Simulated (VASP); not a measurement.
# A slab model of the (1 0 0) face of Nb3Sn

How does the (1 0 0) face of Nb3Sn behave as a surface? The start is a cell from a database of measured crystal structures.

Main program and level: VASP 6.6.1; PBE; plane waves and PAW (Nb_pv, Sn).

## Step 1: Set-up

The cell holds 21 atoms: 16 Nb and 5 Sn. Cell: a = 5.282 Å, b = 5.282 Å, c = 28.205 Å, α = 90.0°, β = 90.0°, γ = 90.0°. It derives from Nb3Sn. The (1 0 0) slab of Nb3Sn, cut from the database cell. Vacuum lies along c.

## Step 2: Surface relaxation

The free atoms relax, while those held by selective dynamics keep their cut positions.

The input, INCAR:

```
SYSTEM = Nb16Sn5
PREC = Normal
ENCUT = 300
EDIFF = 1E-05
NELM = 120
ISMEAR = 0
SIGMA = 0.2
LREAL = Auto
ALGO = Fast
GGA = PE
NBANDS = 121
LASPH = .TRUE.
LORBIT = 11
LWAVE = .FALSE.
LCHARG = .FALSE.
KPAR = 2
NCORE = 2
IBRION = 2
NSW = 40
ISIF = 2
EDIFFG = -0.03
POTIM = 0.4
MAXMIX = 40
IDIPOL = 3
LDIPOL = .TRUE.
DIPOL = 0.5 0.5 0.5
```

The input, POSCAR:

```
Nb16Sn5
1.0
    5.2821000000      0.0000000000      0.0000000000
    0.0000000000      5.2821000000      0.0000000000
    0.0000000000      0.0000000000     28.2052500000
Nb Sn
16 5
Selective dynamics
Direct
    0.0000000000      0.5000000000      0.2659079400  F F F
    0.2500000000      0.0000000000      0.3127263500  F F F
    0.7500000000      0.0000000000      0.3127263500  F F F
    0.0000000000      0.5000000000      0.3595447700  F F F
    0.5000000000      0.2500000000      0.4063631800  F F F
    0.5000000000      0.7500000000      0.4063631800  F F F
    0.0000000000      0.5000000000      0.4531815900  F F F
    0.2500000000      0.0000000000      0.5000000000  T T T
    0.7500000000      0.0000000000      0.5000000000  T T T
    0.0000000000      0.5000000000      0.5468184100  T T T
    0.5000000000      0.2500000000      0.5936368200  T T T
    0.5000000000      0.7500000000      0.5936368200  T T T
    0.0000000000      0.5000000000      0.6404552300  T T T
    0.2500000000      0.0000000000      0.6872736500  T T T
    0.7500000000      0.0000000000      0.6872736500  T T T
    0.0000000000      0.5000000000      0.7340920600  T T T
    0.5000000000      0.5000000000      0.3127263500  F F F
    0.0000000000      0.0000000000      0.4063631800  F F F
    0.5000000000      0.5000000000      0.5000000000  T T T
    0.0000000000      0.0000000000      0.5936368200  T T T
    0.5000000000      0.5000000000      0.6872736500  T T T
```

The input, KPOINTS:

```
Automatic mesh
0
Gamma
4 4 1
0 0 0
```

PAW data sets: Nb_pv and Sn (PBE family, release 64).

Command:

```
$ mpirun -np 4 vasp_std
```

Log:

```text
[banner, memory and clock lines left out]
running    4 mpi-ranks, on    1 nodes
 distrk:  each k-point on    2 cores,    2 groups
 distr:  one band on    2 cores,    1 groups

 POSCAR found type information on POSCAR NbSn
 POSCAR found :  2 types and      21 ions
 LDA part: xc-table for (Slater+PW92), standard interpolation
 POSCAR, INCAR and KPOINTS ok, starting setup
 FFT: planning ... GRIDC
 FFT: planning ... GRID_SOFT
 FFT: planning ... GRID
 WAVECAR not read
 entering main loop
       N       E                     dE             d eps       ncg     rms          rms(c)
DAV:   1     0.172900710655E+04    0.17290E+04   -0.77992E+04  2714   0.101E+03
DAV:   2    -0.548938821674E+02   -0.17839E+04   -0.17347E+04  2787   0.570E+02
DAV:   3    -0.184449660502E+03   -0.12956E+03   -0.12420E+03  3244   0.142E+02
DAV:   4    -0.192726055540E+03   -0.82764E+01   -0.79344E+01  3228   0.336E+01
DAV:   5    -0.193363239646E+03   -0.63718E+00   -0.62293E+00  3604   0.881E+00    0.673E+01
RMM:   6    -0.236306381499E+03   -0.42943E+02   -0.24227E+02  2954   0.354E+01    0.365E+01
RMM:   7    -0.279825237869E+03   -0.43519E+02   -0.21752E+02  2930   0.467E+01    0.344E+01
RMM:   8    -0.184965796740E+03    0.94859E+02   -0.18675E+01  2201   0.280E+01    0.179E+01
RMM:   9    -0.216499500860E+03   -0.31534E+02   -0.36270E+01  2853   0.127E+01    0.250E+01
RMM:  10    -0.176739907886E+03    0.39760E+02   -0.89226E+00  2740   0.915E+00    0.110E+01
RMM:  11    -0.176804725037E+03   -0.64817E-01   -0.29573E+00  2774   0.505E+00    0.735E+00
RMM:  12    -0.176335154068E+03    0.46957E+00   -0.11666E+00  2923   0.271E+00    0.537E+00
RMM:  13    -0.176186603713E+03    0.14855E+00   -0.99469E-01  2909   0.211E+00    0.382E+00
RMM:  14    -0.176045845287E+03    0.14076E+00   -0.61423E-01  2883   0.206E+00    0.222E+00
RMM:  15    -0.176003863214E+03    0.41982E-01   -0.29731E-01  3011   0.121E+00    0.113E+00
RMM:  16    -0.176024676849E+03   -0.20814E-01   -0.21040E-01  3168   0.741E-01    0.888E-01
RMM:  17    -0.176019208312E+03    0.54685E-02   -0.13612E-01  2961   0.653E-01    0.514E-01
RMM:  18    -0.176024572899E+03   -0.53646E-02   -0.73302E-02  3028   0.435E-01    0.244E-01
RMM:  19    -0.176028893295E+03   -0.43204E-02   -0.45333E-02  3095   0.253E-01    0.122E-01
RMM:  20    -0.176031890763E+03   -0.29975E-02   -0.25194E-02  3032   0.185E-01    0.922E-02
RMM:  21    -0.176033743352E+03   -0.18526E-02   -0.17156E-02  2980   0.133E-01    0.748E-02
RMM:  22    -0.176034971539E+03   -0.12282E-02   -0.10660E-02  2777   0.995E-02    0.682E-02
RMM:  23    -0.176035800129E+03   -0.82859E-03   -0.69150E-03  2608   0.803E-02    0.614E-02
RMM:  24    -0.176036305488E+03   -0.50536E-03   -0.48415E-03  2334   0.611E-02    0.358E-02
RMM:  25    -0.176036669308E+03   -0.36382E-03   -0.32979E-03  2199   0.494E-02    0.144E-02
RMM:  26    -0.176036950082E+03   -0.28077E-03   -0.23232E-03  2055   0.392E-02    0.758E-03
RMM:  27    -0.176037148940E+03   -0.19886E-03   -0.15587E-03  1957   0.321E-02    0.837E-03
RMM:  28    -0.176037325934E+03   -0.17699E-03   -0.11748E-03  1857   0.266E-02    0.729E-03
RMM:  29    -0.176037431586E+03   -0.10565E-03   -0.77735E-04  1792   0.210E-02    0.626E-03
RMM:  30    -0.176037513166E+03   -0.81580E-04   -0.59822E-04  1752   0.184E-02    0.613E-03
RMM:  31    -0.176037589229E+03   -0.76063E-04   -0.39633E-04  1719   0.160E-02    0.299E-03
RMM:  32    -0.176037653009E+03   -0.63780E-04   -0.31232E-04  1647   0.151E-02    0.254E-03
RMM:  33    -0.176037676675E+03   -0.23666E-04   -0.21242E-04  1473   0.124E-02    0.231E-03
RMM:  34    -0.176037695724E+03   -0.19049E-04   -0.17093E-04  1280   0.102E-02    0.269E-03
RMM:  35    -0.176037707410E+03   -0.11685E-04   -0.12161E-04  1132   0.952E-03    0.321E-03
RMM:  36    -0.176037718278E+03   -0.10869E-04   -0.90520E-05  1086   0.792E-03    0.354E-03
RMM:  37    -0.176037725812E+03   -0.75337E-05   -0.70404E-05  1038   0.773E-03
   1 F= -.17603773E+03 E0= -.17576724E+03  d E =-.176038E+03
 curvature:   0.00 expect dE= 0.000E+00 dE for cont linesearch  0.000E+00
 trial: gam= 0.00000 g(F)=  0.240E+00 g(S)=  0.000E+00 ort = 0.000E+00 (trialstep = 0.100E+01)
 search vector abs. value=  0.240E+00
 bond charge predicted
       N       E                     dE             d eps       ncg     rms          rms(c)
DAV:   1    -0.175684771740E+03    0.35295E+00   -0.32130E+01  2808   0.305E+01    0.241E+00
RMM:   2    -0.176120389249E+03   -0.43562E+00   -0.45514E+00  3013   0.731E+00    0.228E+00
RMM:   3    -0.176297386861E+03   -0.17700E+00   -0.12067E+00  3127   0.354E+00    0.208E+00
RMM:   4    -0.176226150516E+03    0.71236E-01   -0.11145E-01  2891   0.140E+00    0.132E+00
RMM:   5    -0.176227249096E+03   -0.10986E-02   -0.55615E-02  3043   0.571E-01    0.115E+00
RMM:   6    -0.176238308071E+03   -0.11059E-01   -0.22878E-02  3025   0.422E-01    0.111E+00
RMM:   7    -0.176226711942E+03    0.11596E-01   -0.10810E-02  2945   0.255E-01    0.959E-01
RMM:   8    -0.176232912168E+03   -0.62002E-02   -0.49273E-03  2925   0.186E-01    0.103E+00
RMM:   9    -0.176235294313E+03   -0.23821E-02   -0.33298E-03  2904   0.118E-01    0.110E+00
RMM:  10    -0.176238409569E+03   -0.31153E-02   -0.17401E-03  2927   0.736E-02    0.116E+00
RMM:  11    -0.176238091454E+03    0.31812E-03   -0.98594E-04  2499   0.482E-02    0.119E+00
RMM:  12    -0.176233513278E+03    0.45782E-02   -0.83150E-04  2624   0.588E-02    0.120E+00
RMM:  13    -0.176231204958E+03    0.23083E-02   -0.60283E-04  2400   0.369E-02    0.121E+00
RMM:  14    -0.176228980051E+03    0.22249E-02   -0.34383E-04  2426   0.372E-02    0.119E+00
RMM:  15    -0.176225805160E+03    0.31749E-02   -0.59619E-04  2670   0.473E-02    0.118E+00
RMM:  16    -0.176221668002E+03    0.41372E-02   -0.84487E-04  2782   0.536E-02    0.110E+00
RMM:  17    -0.176216485080E+03    0.51829E-02   -0.15219E-03  3093   0.671E-02    0.975E-01
RMM:  18    -0.176208730557E+03    0.77545E-02   -0.37506E-03  3376   0.102E-01    0.816E-01
RMM:  19    -0.176204538541E+03    0.41920E-02   -0.44764E-03  3191   0.899E-02    0.690E-01
RMM:  20    -0.176206083643E+03   -0.15451E-02   -0.76834E-04  2483   0.483E-02    0.685E-01
RMM:  21    -0.176203914459E+03    0.21692E-02   -0.11445E-03  2671   0.487E-02    0.584E-01
RMM:  22    -0.176201255272E+03    0.26592E-02   -0.27276E-03  3224   0.805E-02    0.396E-01
RMM:  23    -0.176200466894E+03    0.78838E-03   -0.22174E-03  2741   0.594E-02    0.264E-01
RMM:  24    -0.176200371631E+03    0.95263E-04   -0.69300E-04  2331   0.381E-02    0.217E-01
RMM:  25    -0.176200074571E+03    0.29706E-03   -0.91955E-04  2612   0.439E-02    0.161E-01
RMM:  26    -0.176199988084E+03    0.86486E-04   -0.74709E-04  2431   0.378E-02    0.833E-02
RMM:  27    -0.176200017480E+03   -0.29395E-04   -0.37276E-04  2099   0.287E-02    0.563E-02
RMM:  28    -0.176200052159E+03   -0.34680E-04   -0.27485E-04  1912   0.220E-02    0.384E-02
RMM:  29    -0.176200066015E+03   -0.13856E-04   -0.16412E-04  1812   0.193E-02    0.209E-02
RMM:  30    -0.176200077985E+03   -0.11970E-04   -0.92432E-05  1686   0.158E-02    0.137E-02
RMM:  31    -0.176200085346E+03   -0.73617E-05   -0.63419E-05  1587   0.968E-03
   2 F= -.17620009E+03 E0= -.17593508E+03  d E =-.162360E+00
[... from here on, the cycles between the ionic steps are left out ...]
   3 F= -.17621641E+03 E0= -.17595323E+03  d E =-.178684E+00
   4 F= -.17623011E+03 E0= -.17596662E+03  d E =-.137006E-01
   5 F= -.17624675E+03 E0= -.17598263E+03  d E =-.303446E-01
   6 F= -.17624257E+03 E0= -.17597728E+03  d E =-.261598E-01
   7 F= -.17625118E+03 E0= -.17598660E+03  d E =-.347694E-01
   8 F= -.17626039E+03 E0= -.17599639E+03  d E =-.921311E-02
   9 F= -.17626107E+03 E0= -.17599745E+03  d E =-.989285E-02
  10 F= -.17626118E+03 E0= -.17599747E+03  d E =-.100027E-01
  11 F= -.17626485E+03 E0= -.17600245E+03  d E =-.367083E-02
  12 F= -.17626557E+03 E0= -.17600399E+03  d E =-.439243E-02
  13 F= -.17626872E+03 E0= -.17600698E+03  d E =-.314462E-02
  14 F= -.17626947E+03 E0= -.17600762E+03  d E =-.389589E-02
  15 F= -.17626922E+03 E0= -.17600744E+03  d E =-.364790E-02
  16 F= -.17627157E+03 E0= -.17600940E+03  d E =-.234581E-02
  17 F= -.17627320E+03 E0= -.17601039E+03  d E =-.397398E-02
  18 F= -.17627415E+03 E0= -.17601129E+03  d E =-.950501E-03
  19 F= -.17627430E+03 E0= -.17601142E+03  d E =-.110356E-02
 curvature:  -1.42 expect dE=-0.413E-03 dE for cont linesearch -0.828E-06
 trial: gam= 0.36646 g(F)=  0.292E-03 g(S)=  0.000E+00 ort =-0.276E-04 (trialstep = 0.155E+01)
 search vector abs. value=  0.447E-03
 bond charge predicted
       N       E                     dE             d eps       ncg     rms          rms(c)
DAV:   1    -0.176273425690E+03    0.87731E-03   -0.86495E-02  2686   0.156E+00    0.106E-01
RMM:   2    -0.176274285119E+03   -0.85943E-03   -0.99995E-03  2907   0.399E-01    0.815E-02
RMM:   3    -0.176274587479E+03   -0.30236E-03   -0.25500E-03  3159   0.179E-01    0.636E-02
RMM:   4    -0.176274585446E+03    0.20325E-05   -0.25752E-04  2764   0.692E-02    0.503E-02
RMM:   5    -0.176274594044E+03   -0.85973E-05   -0.94671E-05  2093   0.288E-02
  20 F= -.17627459E+03 E0= -.17601147E+03  d E =-.293798E-03
 trial-energy change:   -0.000294  1 .order   -0.000251   -0.000436   -0.000065
 step:   1.7038(harm=  1.8225)  dis= 0.00386  next Energy=  -176.274597 (dE=-0.297E-03)
 reached required accuracy - stopping structural energy minimisation
```

It took 17 min on 4 MPI ranks of Intel Xeon 6975P-C (Granite Rapids), shared host; peak memory 1.1 GiB.

The logs omit lines about the potential files and the build; timing stands in the text.

[end of part 1 of 4]

[Lines on the potential files, build, host, timing and source positions are cut from VASP's logs without a mark.]

[Logs are printed without paths, hosts, clocks, repeated set-up lines and the standing remarks that a program may print on its own settings, such as how far it seeks lower states.]

[Hosts, paths, dates, database ids (printed as entryN), source tags and the programs' standing remarks are cut or masked in the printed files.]

[In band tables of VASP the shares of atoms and orbitals are scaled to a sum of 1 inside the atoms' spheres.]

[Runs that stopped without an error message from VASP are left out.]
